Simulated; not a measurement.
Theory: DFT PBE, scalar-relativistic, plane waves, PAW. Settings: cutoff 420 eV, Γ-centred meshes spaced at most about 0.3 Å⁻¹, and about 0.25 Å⁻¹ or finer for metals (2π included), Gaussian smearing. No spin polarisation in the final relaxations.

Temperature and zero-point effects are left out.

Compare these two cells of SbAsF₂, each relaxed at this level.

1.

```
CELL_PARAMETERS angstrom
4.23098 0.00000 0.00000
0.00000 4.23098 0.00000
0.00000 0.00000 4.45867
ATOMIC_POSITIONS crystal
Sb 0.00000 0.00000 0.00000
As 0.50000 0.50000 0.50000
F 0.00000 0.00000 0.50000
F 0.50000 0.50000 0.00000
```

2.

```
CELL_PARAMETERS angstrom
4.80901 0.00000 0.00000
0.00000 4.80901 0.00000
0.00000 0.00000 3.01738
ATOMIC_POSITIONS crystal
Sb 0.00000 0.00000 0.00000
As 0.50000 0.50000 0.50000
F 0.50000 0.00000 0.00000
F 0.00000 0.50000 0.00000
```

**Question.** Which is lower in energy, and by how much?

**Answer.** Cell 2 is lower, by 223 meV/atom. Cell 1 has space group P4/mmm (No. 123), 20.0 Å³/atom and no gap on its mesh; cell 2 has space group P4/mmm (No. 123), 17.4 Å³/atom and no gap. Counting F atoms around As and Sb (those within 1.25 times the shortest such distance or 1.15 times the sum of covalent radii; the shortest distance is added where it is long for a bond), cell 1 has Sb 2, As 2 from 2.2 Å and cell 2 has Sb 4 from 2.4 Å, As 8 from 2.8 Å. Cell 2 holds Sb–Sb chains (shortest 3.02 Å); in cell 1 the shortest Sb–Sb distance is 4.23 Å. In cell 1, around Sb lie 2 F at 2.23 Å; As has 2 F at 2.23 Å; F on its first site is surrounded by 2 Sb at 2.23 Å; 1 more site not described. In cell 2, around Sb lie 4 F at 2.40 Å and 2 Sb at 3.02 Å; As is surrounded by 8 F at 2.84 Å and 2 As at 3.02 Å; F is surrounded by 2 Sb at 2.40 Å and 4 As at 2.84 Å. Both come from invented guesses. A third cell relaxed alike, in Pmmm, lies 0.34 eV/atom below the lower of the two.

Weakly bound directions are ill-defined at this level, which has no dispersion term (P4/mmm at 20.0 Å³/atom), and this can change margins and order among such cells. These runs have no spin–orbit coupling, which can matter for Sb. Cells relaxed within their symmetry can be saddle points.

Timing: 3 of the runs behind this (PBE cell relaxation; inputs of 4 atoms) took 80 s to 5.7 min of wall time each, on one thread of Arm Neoverse V2. Launch command: `dft run input.yaml --threads 1 --pin off --max-ram 2560MiB --backend cpu --events-out ev --progress --plain --runs-dir out`. The hosts were shared, so the times are rough. The program was a development build.
